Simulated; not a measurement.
Input

```yaml
crystal:
  lattice:
    - [0.0, 5.3167393314, 5.3167393314]
    - [5.3167393314, 0.0, 5.3167393314]
    - [5.3167393314, 5.3167393314, 0.0]
  atoms:
    - { symbol: Rb, position: [0.125, 0.125, 0.125] }
    - { symbol: Rb, position: [0.875, 0.875, 0.875] }
hamiltonian:
  xc: revpbe
  pseudopotentials:
    kind: paw
    paw:
      Rb: "pseudopotentials/Rb.paw"
basis:
  ecutwfc: 420
  fft_grid_basis: typed
kpoints:
  mp_grid: { grid: [6, 6, 6], shift: [0, 0, 0] }
magnetization:
  spin_polarized: false
scf:
  occupations: { method: fermi_dirac, width: 0.1 }
  lower_state_search: "off"
output:
  stress: true
  write_density: true
  write_potential: true
  elf: true
  volumetric_format: npy
```

and its output:

```
Engine: dft, aarch64-unknown-linux-gnu
Pseudopotentials: kind: paw
Pseudopotential: Rb, paw, valence charge 9, recommended cutoff 420 eV (normal) 
Functional definition: revPBE
  parameter kappa = 1.245
  parameter beta = 0.06672455060314922
  exchange = pbe_x(kappa = kappa, mu = beta*pi^2/3)
  correlation = pbe_c(beta = beta)
Crystal: 2 atoms, lattice volume = 300.584 Å³
Basis set: ecut = 420 eV, 5961 PW (Γ)
Bands: 13, of which v1, the nominal top of the filled ones, is band 9 counted from 1 (8 counted from 0)
Symmetry: 48 space group operations
Space group: Fd-3m (ITA 227), of the structure as read, at distance tolerance 6.7e-5 Å
k-points: 16 of 216
Non-local potential: Rb, projectors of the file, l = 0: 3, l = 1: 2, l = 2: 2
PAW form: soft (Blöchl's): semilocal exchange-correlation on the pseudo side does not see the compensation charge
PAW frozen core: Rb, regenerated for the run's functional, and the local potential with it (the file was generated under x = pbe(κ = 0.804, μ = 0.2195149727645171), c = pbe(β = 0.06672455060314922))
PAW one-centre angular grid: Rb, 110 points (default); XC on 64 Gauss nodes
Initial density: superposition of atomic densities (neutral atoms: chi_scale 0, normalization atom), corrected by the library's trained network
Initial wavefunctions: pseudopotential atomic-orbital guess
Functional: x = revpbe(κ = 1.245, μ = 0.2195149727645171), c = pbe(β = 0.06672455060314922)
SCF iter   1: F=—  HF=-6543.906993 eV  |F-HF|=—  |Δ(HF+E_count)|=         —  Δρ=6.57e-4  dr2=2.50e-3  ethr=1.77e-3  ⟨swp⟩=7.2  Hψ=1357  notcnv=0
SCF iter   2: F=—  HF=-6543.909418 eV  |F-HF|=—  |Δ(HF+E_count)|=   2.42e-3  Δρ=4.82e-4  dr2=1.26e-3  ethr=1.39e-5  ⟨swp⟩=2.1  Hψ=462  notcnv=0
SCF iter   3: F=—  HF=-6543.911243 eV  |F-HF|=—  |Δ(HF+E_count)|=   1.82e-3  Δρ=2.40e-4  dr2=6.99e-4  ethr=7.03e-6  ⟨swp⟩=2.1  Hψ=242  notcnv=0
SCF iter   4: F=—  HF=-6543.911624 eV  |F-HF|=—  |Δ(HF+E_count)|=   3.81e-4  Δρ=2.71e-4  dr2=5.66e-4  ethr=3.88e-6  ⟨swp⟩=1.9  Hψ=226  notcnv=0
SCF iter   5: F=—  HF=-6543.911940 eV  |F-HF|=—  |Δ(HF+E_count)|=   3.16e-4  Δρ=1.47e-4  dr2=2.07e-4  ethr=3.15e-6  ⟨swp⟩=2.0  Hψ=239  notcnv=0
SCF iter   6: F=—  HF=-6543.912024 eV  |F-HF|=—  |Δ(HF+E_count)|=   8.37e-5  Δρ=1.65e-4  dr2=5.68e-5  ethr=1.15e-6  ⟨swp⟩=2.0  Hψ=239  notcnv=0
SCF iter   7: F=—  HF=-6543.912037 eV  |F-HF|=—  |Δ(HF+E_count)|=   1.37e-5  Δρ=2.20e-4  dr2=1.74e-4  ethr=3.15e-7  ⟨swp⟩=2.7  Hψ=351  notcnv=0  recentre
SCF iter   8: F=—  HF=-6543.912076 eV  |F-HF|=—  |Δ(HF+E_count)|=   3.87e-5  Δρ=6.21e-5  dr2=5.88e-6  ethr=3.15e-7  ⟨swp⟩=2.1  Hψ=341  notcnv=0
SCF iter   9: F=—  HF=-6543.912091 eV  |F-HF|=—  |Δ(HF+E_count)|=   1.48e-5  Δρ=1.67e-5  dr2=6.11e-7  ethr=3.27e-8  ⟨swp⟩=3.1  Hψ=357  notcnv=0
SCF iter  10: F=-6543.912091 eV  HF=-6543.912091 eV  |F-HF|=1.13e-8  |Δ(HF+E_count)|=   4.02e-7  Δρ=2.70e-6  dr2=1.35e-8  ethr=5.56e-10  ⟨swp⟩=8.8  Hψ=1702  notcnv=0
SCF 1 converged in 10 iterations: F = -6543.912091 eV  dr2 = 1.35e-8
SCF converged after 10 iterations
Free energy (F): -6543.912091 eV
Harris-Foulkes:  -6543.912091 eV  (|F-HF|=1.13e-8)
Internal energy: -6543.853773 eV  (E = F + TS)
E sigma→0 (E₀):  -6543.882932 eV
Entropy (-TS):   -0.058319 eV (-29.159 meV/atom)
Fermi energy:    0.457463 eV
--- Per-component energies (eV) ---
  E_band       = -272.455690
  E_kinetic    = 380.598560
  E_local      = -1695.364883  (includes V_loc(G=0)·N_el)
  E_nonlocal   = 345.717322
  E_hartree    = 519.454888
  E_xc         = -258.685803
  E_vxc        = -269.511148  (∫ρ·V_xc dr)
  E_paw        = -5244.608934  (= ΣΔE_a)
  E_vpaw       = -72.802191  (= ΣTr[D̂ρ^β])
  E_aug_tail   = -0.000001  (compensation charges beyond the density's cutoff)
  E_ewald      = -590.870283
  E_core_change = -0.094639  (= ΣΔE_core)
  E_smearing   = -0.058319  (= −TS)
  E_closure    = -0.000000  (closes the sum)
  Σ components = -6543.912091   (vs F -6543.912091, Δ=0.00e0)
--- Stress (GPa, compression-positive) ---
        0.032739      -0.000000      -0.000000
       -0.000000       0.032739      -0.000000
        0.000000      -0.000000       0.032739
  P = ⅓ Tr σ = 0.0327 GPa (0.327 kbar)
--- Band table (eV; the first three rows and the last of 16) ---
  k-point 0: bands = ["-28.9505", "-28.9417", "-13.0642", "-13.0642", "-13.0642", "-13.0040", "-13.0040", "-13.0040", "-0.9631", "2.4417", "2.4417", "2.4417", "2.6903"]
  k-point 1: bands = ["-28.9501", "-28.9422", "-13.0658", "-13.0658", "-13.0636", "-13.0049", "-13.0024", "-13.0024", "-0.8385", "1.8595", "2.3591", "2.3591", "2.6066"]
  k-point 2: bands = ["-28.9491", "-28.9432", "-13.0688", "-13.0688", "-13.0623", "-13.0068", "-12.9995", "-12.9995", "-0.4831", "1.0089", "2.2598", "2.2598", "2.4445"]
  k-point 15: bands = ["-28.9461", "-28.9461", "-13.0762", "-13.0762", "-13.0347", "-13.0347", "-12.9923", "-12.9923", "0.5594", "0.5594", "1.1821", "1.1821", "2.5164"]
```

The revPBE equation of state behind this (2 atoms in its input) needed 2.7 s of wall time on 2 threads (processor not recorded). The program was a development build.
